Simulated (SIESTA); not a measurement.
Crystal: TaO2.

```
Ta O
1.0
     1.52804    0.88222    4.61985
    -1.52804    0.88222    4.61985
     0.00000   -1.76443    4.61985
Ta O
1 2
Direct
  0.00000 0.00000 0.00000
  0.25200 0.25200 0.25200
  0.74800 0.74800 0.74800
```

The cell was built by a generator and needn't be a form met in nature.

Base run:

- Program: SIESTA 5.4.2
- Functional: PBEsol
- Potentials or basis: PseudoDojo 0.4 standard (PBEsol files)
- Basis: DZP (energy shift 0.002 Ry)
- Grid cutoff: 800 Ry
- Energy shift: 0.002 Ry
- k mesh: 8 × 8 × 8
- Occupations: fermi-dirac, width 0.05 eV
- Spin: collinear spin, ferromagnetic start
- Starting moments: [0.5, 0.0, 0.0] μB
- Hubbard terms: Ta d U = 4.5 eV

Its results: pressure 1.3 GPa; largest force 0.759 eV/Å.

The run is repeated on the same cell with these changes: hubbard terms from Ta d U = 4.5 eV to none; fixed moment from none to 0 μB. What comes out?

Pressure -5.9 GPa; largest force 0.473 eV/Å.

Caveats: semicore shells carry a single zeta, which can move pressures by several GPa and volumes by a few percent; the basis of atomic orbitals isn't converged, which shifts pressures, moduli and gaps; the total moment is fixed, so each spin has its own Fermi level (some runs).

Of two timed runs behind this (inputs of 3 atoms), the shorter took 4.6 min of wall time and the longer 17 min, on one thread of Arm Neoverse V1. Among them: PBEsol single point, 4.6 min. Launch command of the longer: `siesta < TaO2.fdf > TaO2.out 2>&1`. The hosts were shared, so the times are rough.
